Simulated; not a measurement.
Theory: DFT PBE, scalar-relativistic, plane waves, PAW. Settings: cutoff 420 eV, Γ-centred meshes spaced at most about 0.3 Å⁻¹, and about 0.25 Å⁻¹ or finer for metals (2π included), Gaussian smearing. No spin polarisation.

These are static total energies at zero pressure.

Two forms of PbF6 were relaxed alike.

1.

```xyz
7
Lattice="5.0768 0.0000 0.0000 0.0000 5.0768 0.0000 0.0000 0.0000 5.0768" Properties=species:S:1:pos:R:3 pbc="T T T"
Pb    0.0000    0.0000    0.0000
F     0.8531    2.5384    2.5384
F     2.5384    0.8531    2.5384
F     4.2237    2.5384    2.5384
F     2.5384    4.2237    2.5384
F     2.5384    2.5384    0.8531
F     2.5384    2.5384    4.2237
```

2.

```xyz
7
Lattice="-3.1306 3.1306 3.1306 3.1306 -3.1306 3.1306 3.1306 3.1306 -3.1306" Properties=species:S:1:pos:R:3 pbc="T T T"
Pb    0.0000    0.0000    0.0000
F     4.1852    0.0000    0.0000
F     2.0760    0.0000    0.0000
F     0.0000    4.1852    0.0000
F     0.0000    2.0760    0.0000
F     0.0000    0.0000    4.1852
F     0.0000    0.0000    2.0760
```

Problem. Which is lower in energy, and by how much?

Solution. Cell 2 is lower, by 0.87 eV/atom. Cell 1 has space group Pm-3m (No. 221), 18.7 Å³/atom and no gap on its mesh; cell 2 has space group Im-3m (No. 229), 17.5 Å³/atom and no gap. Counting F atoms around Pb (those within 1.25 times the shortest such distance or 1.15 times the sum of covalent radii; the shortest distance is added where it is long for a bond), cell 1 has Pb 24 from 3.7 Å and cell 2 has Pb 6. In cell 1, Pb is surrounded by 24 F at 3.69 Å (long contacts); F is surrounded by 1 F at 1.71 Å, 4 F at 2.38 Å, 1 F at 3.37 Å and 4 Pb at 3.69 Å (long contacts). In cell 2, around Pb lie 6 F at 2.08 Å; F has 1 Pb at 2.08 Å and 1 F at 2.11 Å. Both come from invented guesses.

No dispersion correction is applied, so the spacing and binding between layers, chains or molecules are poorly described (Pm-3m), and this can change margins and order among such cells. These runs have no spin–orbit coupling, which can matter for Pb. Cells relaxed within their symmetry can be saddle points.
